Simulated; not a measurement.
# SiTe (P1): convergence with k mesh

Aim: find how far k mesh must go before the results for SiTe settle, at PBE. This setting moves, with any that are tied to it; all else stays.

All numbers are computed with an electronic-structure code; they aren't measurements. Logs are shortened: lines on timing, memory, paths and dates and some standing lists are left out, and cuts for length are marked.

## (1) The cell of the first run

The typed cell holds 2 atoms: a = 3.714 Å, b = 3.714 Å, c = 4.976 Å, α = 90.00°, β = 90.00°, γ = 120.00°.

The cell was built by a generator and needn't be a form met in nature.

The cell isn't the ideal one: atoms moved at random, drawn with an rms of 0.05 Å.

## (2) With k mesh 3 × 3 × 2

Contents of input.yaml:

```yaml
crystal:
  lattice:
    - [3.71433588, 0.0, 0.0]
    - [-1.85716794, 3.21670923, 0.0]
    - [0.0, 0.0, 4.97637256]
  atoms:
    - { symbol: Si, position: [-0.007981, -0.0077, 0.502713] }
    - { symbol: Te, position: [0.000331, -0.012058, 0.002414] }
hamiltonian:
  xc: pbe
  pseudopotentials: { kind: nc, accuracy: standard }
kpoints:
  mp_grid: { grid: [3, 3, 2] }
scf:
  occupations: { method: cold, width: 0.1 }
output:
  forces: true
  stress: true
  eigenvalues: true
```

Potentials or basis: PseudoDojo standard (PBE files).

The run is started by

```console
$ dft run input.yaml --threads 2 --pin off --max-ram 5632MiB --backend cpu --events-out ev --progress --plain --runs-dir out
```

Log:

```text
Warning: RAYON_NUM_THREADS=2 ignored (pool sized by the plan → 2); use --threads N
Engine: dft, x86_64-unknown-linux-gnu
Pseudopotentials: kind: nc
Pseudopotential: Si, nc, valence charge 4, recommended cutoff 489.804952 eV (normal), Si.nc.paw (PseudoDojo's, or run here from an input of PseudoDojo's; its table is named by hamiltonian.pseudopotentials.accuracy)
Pseudopotential: Te, nc, valence charge 16, recommended cutoff 1120 eV (normal), Te.nc.paw (PseudoDojo's, or run here from an input of PseudoDojo's; its table is named by hamiltonian.pseudopotentials.accuracy)
Functional definition: PBE
  parameter kappa = 0.804
  parameter beta = 0.06672455060314922
  exchange = pbe_x(kappa = kappa, mu = beta*pi^2/3)
  correlation = pbe_c(beta = beta)
Crystal: 2 atoms, lattice volume = 59.457 Å³
Basis set: ecut = 1120 eV, 5037 PW (Γ), exchange–correlation on 90×90×120 points (8 copies of the dense FFT grid, shifted against one another)
Bands: 14, of which v1, the nominal top of the filled ones, is band 10 counted from 1 (9 counted from 0)
Symmetry: 1 space group operations
Space group: P1 (ITA 1), of the structure as read, at distance tolerance 3.9e-5 Å
k-points: 10 of 18 (time reversal used)
Non-local potential: Si, projectors of the file, l = 0: 2, l = 1: 2, l = 2: 2
Non-local potential: Te, projectors of the file, l = 0: 3, l = 1: 2, l = 2: 2, l = 3: 2
Initial density: superposition of atomic densities (chi_scale 0.1, normalization cell, long waves kept (reshape's long-wave potential 0.01 eV rms))
Initial wavefunctions: pseudopotential atomic-orbital guess
Functional: x = pbe(κ = 0.804, μ = 0.2195149727645171), c = pbe(β = 0.06672455060314922)
SCF iter   1: F=—  HF=-2964.727036 eV  |F-HF|=—  |Δ(HF+E_count)|=         —  Δρ=1.18e-2  dr2=7.64e-2  ethr=3.10e-3  ⟨swp⟩=6.2  Hψ=890  notcnv=0
preconditioner: auto → none  [metal: Δε(μ)=0.055 eV  Ē_g=8.537 eV  σ=0.100 eV  W_gap=0.35  n_scr=8 (ndim 8)  ℏωp=15.2 eV  f_vac=0.000  D(μ)=2.14/eV (n_scr^D=22)  sad-step TF]
SCF iter   2: F=—  HF=-2964.715444 eV  |F-HF|=—  |Δ(HF+E_count)|=   1.16e-2  S|Δr|=    0.00e0  Δρ=7.46e-3  dr2=3.08e-2  ethr=3.82e-4  ⟨swp⟩=1.0  Hψ=220  notcnv=0
SCF iter   3: F=—  HF=-2964.709875 eV  |F-HF|=—  |Δ(HF+E_count)|=   5.57e-3  S|Δr|=    0.00e0  Δρ=1.43e-3  dr2=3.43e-3  ethr=1.54e-4  ⟨swp⟩=2.8  Hψ=249  notcnv=0
SCF iter   4: F=—  HF=-2964.709456 eV  |F-HF|=—  |Δ(HF+E_count)|=   4.19e-4  S|Δr|=    0.00e0  Δρ=1.05e-3  dr2=1.36e-3  ethr=1.72e-5  ⟨swp⟩=2.0  Hψ=163  notcnv=0
SCF iter   5: F=—  HF=-2964.709247 eV  |F-HF|=—  |Δ(HF+E_count)|=   2.08e-4  S|Δr|=    0.00e0  Δρ=2.94e-4  dr2=5.20e-5  ethr=6.79e-6  ⟨swp⟩=1.7  Hψ=150  notcnv=0
SCF iter   6: F=—  HF=-2964.709272 eV  |F-HF|=—  |Δ(HF+E_count)|=   2.44e-5  S|Δr|=    0.00e0  Δρ=8.23e-5  dr2=6.36e-6  ethr=2.60e-7  ⟨swp⟩=2.7  Hψ=228  notcnv=0
SCF iter   7: F=—  HF=-2964.709272 eV  |F-HF|=—  |Δ(HF+E_count)|=   1.12e-7  S|Δr|=    0.00e0  Δρ=2.77e-5  dr2=5.76e-7  ethr=3.18e-8  ⟨swp⟩=2.7  Hψ=233  notcnv=0
SCF iter   8: F=-2964.709272 eV  HF=-2964.709272 eV  |F-HF|=2.41e-8  |Δ(HF+E_count)|=   7.02e-8  S|Δr|=    0.00e0  Δρ=7.51e-6  dr2=4.61e-8  ethr=5.00e-10  ⟨swp⟩=8.6  Hψ=798  notcnv=0
SCF 1 converged in 8 iterations: F = -2964.709272 eV  dr2 = 4.61e-8
SCF converged after 8 iterations
Stability not checked: this state was not tested for a lower state beside it, because cold or Methfessel-Paxton smearing, or corrected tetrahedra, fill the levels in a way that the test cannot read (fill_not_monotonic; see scf.lower_state_search)
Free energy (F): -2964.709272 eV
Harris-Foulkes:  -2964.709272 eV  (|F-HF|=2.41e-8)
Internal energy: -2964.701886 eV  (E = F + TS)
E sigma→0 (E₀):  -2964.706810 eV
Entropy (-TS):   -0.007385 eV (-3.693 meV/atom)
Fermi energy:    7.705696 eV
Step filling:    the computed levels leave a gap of 0.0057 eV = 0.1 smearing widths at the electron count; against every level under it full and every level over it empty, smearing changes F+E_penalty+E_count by -5.478 meV and its σ→0 estimate by -3.016 meV
--- Per-component energies (eV) ---
  E_band       = -284.915515
  E_kinetic    = 1587.378593
  E_local      = -2391.079057  (includes V_loc(G=0)·N_el)
  E_nonlocal   = -786.659190
  E_hartree    = 878.003946
  E_xc         = -707.925604
  E_vxc        = -450.565358  (∫ρ·V_xc dr)
  E_ewald      = -1544.420574
  E_smearing   = -0.007385  (= −TS)
  E_closure    = -0.000000  (closes the sum)
  Σ components = -2964.709272   (vs F -2964.709272, Δ=0.00e0)
--- Forces (eV/Å), atoms counted from 1 ---
  atom   1  Si    -0.06960371     0.02504041    -0.01139832
  atom   2  Te     0.06965344    -0.02505536     0.01139632
  max |Σ_I F_I| component: 4.97e-5 eV/Å
--- Stress (GPa, compression-positive) ---
        4.418028      -0.023165       0.001131
       -0.023165       4.361998      -0.000407
        0.001131      -0.000407     -10.700628
  P = ⅓ Tr σ = -0.6402 GPa (-6.402 kbar)
--- Band table (eV; the first three rows and the last of 10) ---
  k-point 0: bands = ["-30.2824", "-30.1689", "-30.1676", "-30.0105", "-30.0105", "-6.0321", "0.8106", "0.9952", "6.9406", "6.9427", "11.1906", "11.3631", "11.4801", "14.3931"]
  k-point 1: bands = ["-30.2814", "-30.1689", "-30.1676", "-30.0105", "-30.0105", "-5.4564", "-2.6436", "7.7188", "7.7245", "7.7311", "8.5310", "9.3360", "9.3400", "13.3045"]
  k-point 2: bands = ["-30.2789", "-30.1713", "-30.1683", "-30.0103", "-30.0032", "-5.2329", "1.6024", "1.8130", "3.0189", "5.9498", "7.9147", "10.4408", "11.1909", "11.2258"]
  k-point 9: bands = ["-30.2779", "-30.1702", "-30.1695", "-30.0103", "-30.0032", "-4.6700", "-1.8079", "3.8398", "5.3289", "6.7423", "8.3627", "8.8073", "9.3249", "12.7606"]
```

Run time: 1.5 s. Hardware: 2 threads of Intel Xeon Platinum 8488C (Sapphire Rapids), shared host; peak memory 0.41 GiB.

Results:

```
Free energy            : -2964.7093 eV
Pressure               : -0.6 GPa
Largest force          : 0.075 eV/Å
Band gap on the k mesh : none (metal or under the smearing width)
```

## (3) With k mesh 4 × 4 × 3

input.yaml, as its differences from that of step 2:

```diff
@@ -12,3 +12,3 @@
 kpoints:
-  mp_grid: { grid: [3, 3, 2] }
+  mp_grid: { grid: [4, 4, 3] }
 scf:
```

Potentials or basis: PseudoDojo standard (PBE files).

The run is started by

```console
$ dft run input.yaml --threads 2 --pin off --max-ram 5632MiB --backend cpu --events-out ev --progress --plain --runs-dir out
```

It took 3.4 s on 2 threads of Intel Xeon Platinum 8488C (Sapphire Rapids), shared host; peak memory 0.41 GiB.

Results:

```
Free energy            : -2964.0946 eV
Pressure               : 2.5 GPa
Largest force          : 0.060 eV/Å
Band gap on the k mesh : none (metal or under the smearing width)
```

## (4) With k mesh 5 × 5 × 3

input.yaml, as its differences from that of step 3:

```diff
@@ -12,3 +12,3 @@
 kpoints:
-  mp_grid: { grid: [4, 4, 3] }
+  mp_grid: { grid: [5, 5, 3] }
 scf:
```

The run is started by

```console
$ dft run input.yaml --threads 2 --pin off --max-ram 5632MiB --backend cpu --events-out ev --progress --plain --runs-dir out
```

Run time: 4.3 s. Hardware: 2 threads of Intel Xeon Platinum 8488C (Sapphire Rapids), shared host; peak memory 0.46 GiB.

What came out:

- Free energy: -2964.1843 eV
- Pressure: 2.7 GPa
- Largest force: 0.055 eV/Å
- Band gap on the k mesh: none (metal or under the smearing width)

## (5) With k mesh 6 × 6 × 4

input.yaml, as its differences from that of step 4:

```diff
@@ -12,3 +12,3 @@
 kpoints:
-  mp_grid: { grid: [5, 5, 3] }
+  mp_grid: { grid: [6, 6, 4] }
 scf:
```

The run is started by

```console
$ dft run input.yaml --threads 2 --pin off --max-ram 5632MiB --backend cpu --events-out ev --progress --plain --runs-dir out
```

Run time: 10 s. Hardware: 2 threads of Intel Xeon Platinum 8488C (Sapphire Rapids), shared host; peak memory 0.54 GiB.

What came out:

```yaml
Free_energy: -2964.5584 eV
Pressure: 2.3 GPa
Largest_force: 0.021 eV/Å
Band_gap_on_the_k_mesh: none (metal or under the smearing width)
```

## (6) With k mesh 7 × 7 × 5

input.yaml, as its differences from that of step 5:

```diff
@@ -12,3 +12,3 @@
 kpoints:
-  mp_grid: { grid: [6, 6, 4] }
+  mp_grid: { grid: [7, 7, 5] }
 scf:
```

Potentials or basis: PseudoDojo standard (PBE files).

The run is started by

```console
$ dft run input.yaml --threads 2 --pin off --max-ram 5632MiB --backend cpu --events-out ev --progress --plain --runs-dir out
```

Run time: 13 s. Hardware: 2 threads of Intel Xeon Platinum 8488C (Sapphire Rapids), shared host; peak memory 0.63 GiB.

The run converged. Its results:

```yaml
Free_energy: -2964.4650 eV
Pressure: 0.6 GPa
Largest_force: 0.066 eV/Å
Band_gap_on_the_k_mesh: none (metal or under the smearing width)
```

## (7) With k mesh 9 × 9 × 6

input.yaml, as its differences from that of step 6:

```diff
@@ -12,3 +12,3 @@
 kpoints:
-  mp_grid: { grid: [7, 7, 5] }
+  mp_grid: { grid: [9, 9, 6] }
 scf:
```

The run is started by

```console
$ dft run input.yaml --threads 2 --pin off --max-ram 5632MiB --backend cpu --events-out ev --progress --plain --runs-dir out
```

Run time: 25 s. Hardware: 2 threads of Intel Xeon Platinum 8488C (Sapphire Rapids), shared host; peak memory 0.88 GiB.

The run converged. Its results:

| Item | Value |
| --- | --- |
| Free energy | -2964.3868 eV |
| Pressure | 1.1 GPa |
| Largest force | 0.062 eV/Å |
| Band gap on the k mesh | none (metal or under the smearing width) |

## (8) With k mesh 11 × 11 × 8

input.yaml, as its differences from that of step 7:

```diff
@@ -12,3 +12,3 @@
 kpoints:
-  mp_grid: { grid: [9, 9, 6] }
+  mp_grid: { grid: [11, 11, 8] }
 scf:
```

The run is started by

```console
$ dft run input.yaml --threads 2 --pin off --max-ram 5632MiB --backend cpu --events-out ev --progress --plain --runs-dir out
```

It took 50 s on 2 threads of Intel Xeon Platinum 8488C (Sapphire Rapids), shared host; peak memory 1.4 GiB.

It converged, with:

```yaml
Free_energy: -2964.4648 eV
Pressure: 1.2 GPa
Largest_force: 0.054 eV/Å
Band_gap_on_the_k_mesh: none (metal or under the smearing width)
```

## (9) With k mesh 14 × 14 × 9

input.yaml, as its differences from that of step 8:

```diff
@@ -12,3 +12,3 @@
 kpoints:
-  mp_grid: { grid: [11, 11, 8] }
+  mp_grid: { grid: [14, 14, 9] }
 scf:
```

Potentials or basis: PseudoDojo standard (PBE files).

The run is started by

```console
$ dft run input.yaml --threads 2 --pin off --max-ram 5632MiB --backend cpu --events-out ev --progress --plain --runs-dir out
```

It took 80 s on 2 threads of Intel Xeon Platinum 8488C (Sapphire Rapids), shared host; peak memory 2.2 GiB.

Results (log left out):

| Quantity | Value |
| --- | --- |
| Free energy | -2964.4268 eV |
| Pressure | 0.9 GPa |
| Largest force | 0.058 eV/Å |
| Band gap on the k mesh | none (metal or under the smearing width) |

## (10) Result

```
     k mesh  energy less the tightest run, at zero smearing (meV/atom)  pressure (GPa)  largest force (eV/Å)  SCF cycles  CPU time (s)  peak memory (GiB)
  3 × 3 × 2                                                    -140.32           -0.64                 0.075           8           2.8               0.41
  4 × 4 × 3                                                     167.19            2.46                 0.060           9           6.5               0.41
  5 × 5 × 3                                                     121.97            2.72                 0.055           9           8.3               0.46
  6 × 6 × 4                                                     -65.79            2.31                 0.021           8            19               0.54
  7 × 7 × 5                                                     -19.42            0.60                 0.066           8            25               0.63
  9 × 9 × 6                                                      21.03            1.08                 0.062           8            48               0.88
11 × 11 × 8                                                     -19.62            1.24                 0.054           8            99                1.4
14 × 14 × 9                                                       0.00            0.93                 0.058           8           160                2.2
```

Against the tightest run, the largest force stays within 0.005 eV/Å from 9 × 9 × 6 on. Not settled before the last step: the energy (to 1 meV/atom), the pressure (to 0.1 GPa). Meshes of other sizes hit other points, so gaps and Fermi surfaces needn't settle smoothly. The tightest run that finished is the yardstick and may itself not be fully converged.
